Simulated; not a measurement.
The calculation used DFT PBE, scalar-relativistic, plane waves, PAW. Cutoff 420 eV, Γ-centred meshes of about 0.25 Å⁻¹ or finer for metals and 0.3 Å⁻¹ for insulators (2π included), Gaussian smearing. No spin polarisation.

A search over trial structures of B3P2 gave this relaxed cell.

```
CELL_PARAMETERS angstrom
-1.57825 1.57825 10.93202
1.57825 -1.57825 10.93202
1.57825 1.57825 -10.93202
ATOMIC_POSITIONS crystal
B 0.39394 0.39394 0.00000
B 0.35606 0.85606 0.50000
B 0.00000 0.00000 0.00000
B 0.60606 0.60606 0.00000
B 0.14394 0.64394 0.50000
B 0.75000 0.25000 0.50000
P 0.80305 0.80305 0.00000
P 0.94695 0.44694 0.50000
P 0.55305 0.05305 0.50000
P 0.19695 0.19695 0.00000
```

Q: Does it survive phonon and random-displacement tests?

A: As far as tested, yes. The phonons at Γ show no imaginary mode. (Phonon run: 14×14×14 k mesh, Gaussian smearing of 0.10 eV.) After random moves of the atoms it relaxes back. Other q points weren't tested. The optical modes at Γ run from 164 to 742 cm⁻¹. B on a site of symmetry 2mm is surrounded by 2 B at 1.78 Å and 2 P at 1.96 Å; around B on a site of symmetry -4m2 lie 4 P at 1.96 Å; around P lie 4 B at 1.96 Å.

Phonons of metals hang on the k mesh and the smearing.

Wall times, where recorded: PBE cell relaxation (10 atoms), 2.2 min on one thread; PBE phonon run, 13 min on 3 threads. They ran on Intel Xeon 6975P-C (Granite Rapids). The times give a sense of scale, and aren't a controlled comparison. The hosts were shared with other jobs. The program was a development build.
